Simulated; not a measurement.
The guess for Sn2Sb3Te2 was proposed by analogy with related compounds (R-3m, No. 166). Its size is a guess.

```cif
data_structure
_symmetry_space_group_name_H-M 'R-3m:H'
_symmetry_Int_Tables_number 166
_cell_length_a 4.2500
_cell_length_b 4.2500
_cell_length_c 39.3000
_cell_angle_alpha 90.000
_cell_angle_beta 90.000
_cell_angle_gamma 120.000
_cell_volume 614.75
loop_
_atom_site_label
_atom_site_type_symbol
_atom_site_symmetry_multiplicity
_atom_site_Wyckoff_symbol
_atom_site_fract_x
_atom_site_fract_y
_atom_site_fract_z
_atom_site_occupancy
Sn1 Sn 6 c 0.33333 0.66667 0.24167 1
Sb1 Sb 3 a 0.00000 0.00000 0.00000 1
Sb2 Sb 6 c 0.66667 0.33333 0.04533 1
Te1 Te 6 c 0.66667 0.33333 0.19933 1
```

The calculation used DFT PBE, scalar-relativistic, plane waves, PAW. Cutoff 420 eV, Gaussian smearing, Γ-centred meshes. Cell and atoms relax first on a coarse mesh, the cell is then made exact in the group found at 0.06 to 0.08 Å, and last on a converged mesh; the steps can't lower the symmetry of their start. No spin polarisation.

A guess keeps its type if space group and coordination stay and the shape of the cell changes little (axis ratios within about 15 %, angles within 6°); the volume may change.

Q: Will the relaxed cell still be of the starting type?

A: It keeps its type. The symmetry stays R-3m (No. 166). The volume per atom grows by 7.0 %, from 29.3 to 31.3 Å³. The shortest distance goes from 2.96 Å (Sn–Te) to 3.01 Å (Sn–Te). The ratio c/a of the conventional cell changes by a factor of 1.04. Counting neighbours within 15 % of an atom's shortest distance, the start has Sb 6, Sn 6, Te 3 and the end Sb 6, Sn 6, Te 3.

The zero of energy is the elements' standard structures at the same level; no fitted shifts are applied. The references include grey tin.

Q: At what energy does it end?

A: −0.04 eV/atom.

The last run used a 12×12×12 mesh for its 7-atom cell and Gaussian smearing of 0.10 eV. No dispersion correction is applied, so the spacing and binding between layers, chains or molecules are poorly described. These runs have no spin–orbit coupling, which can matter for Sb and Te. An odd number of electrons in the primitive cell allows no gap without spin; a larger cell or a magnetic state could open one. The cell is a metal run without spin; a magnetic state may lie lower. The reference form of Te is held partly by dispersion forces, which this level lacks. A structure relaxed within its symmetry needn't be a true minimum. Another cell of the same search, in R-3m, lies 17 meV/atom lower, so this cell isn't the stable form at this level.

Time and hardware: 3 of the runs behind this (PBE cell relaxation; inputs of 7 atoms) took 16 s to 5.4 min of wall time each, on 1 to 4 threads of AMD EPYC 7R43 (Zen 3) or AMD EPYC 9R45 (Zen 5). Launch command of the longest: `dft run input.yaml --threads 1 --pin off --max-ram 2560MiB --backend cpu --events-out ev --progress --plain --runs-dir out`. The hosts were shared, and the program was a development build.
